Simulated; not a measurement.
# ZrSi

```xyz
2
Lattice="0.0000 2.6985 2.6985 2.6985 0.0000 2.6985 2.6985 2.6985 0.0000" Properties=species:S:1:pos:R:3 pbc="T T T"
Zr    0.0000    0.0000    0.0000
Si    2.6985    2.6985    2.6985
```

Atoms are numbered in the order listed.

Conventional cell: a = 5.397 Å, b = 5.397 Å, c = 5.397 Å, α = 90.00°, β = 90.00°, γ = 90.00°. Zr (atom 1) has 6 Si at 2.70 Å as nearest neighbours. Around Si (atom 2) lie 6 Zr at 2.70 Å.

The structure comes from a relaxation in the same program, started in the rocksalt type, and has space group Fm-3m. Whether it is a known phase or the ground state wasn't checked.

Methods: DFT, PBE, all-electron LAPW, scalar-relativistic; DFT, PBE, PAW with the program's default frozen-core files, scalar-relativistic.

For LAPW: a Γ-centred 11×11×11 k mesh, Fermi–Dirac smearing of 0.03 eV, basis error target 0.5 meV/atom, no spin polarisation. PAW takes a cutoff of 420 eV at this cell. The runs share mesh, smearing and spin set-up. Values come from LAPW unless marked.

| Property | Result |
| --- | --- |
| Band gap | none: bands cross the Fermi level, a metal |
| Pressure at this cell | -0.05 GPa |
| Volume per atom | 19.65 Å³ |

(1) Give the computed value. Löwdin charges (with 0.06 e of the cell spilling out of the atomic basis, so their sizes and signs hang on that basis).

(2) Predict this quantity. Density of states at the Fermi level (0.2 eV bin).

(3) Bader charges (from the PAW run): what does the calculation give?

## Answers

(1) Zr1 0.41, Si2 -0.35 e.

(2) 0.32 states/eV per cell.

(3) Zr1 +1.36, Si2 -1.36 e.

Of two timed runs behind this (inputs of 2 atoms), the shorter took 10 s of wall time and the longer 12 s, on one thread (processor not recorded). The program was a development build.
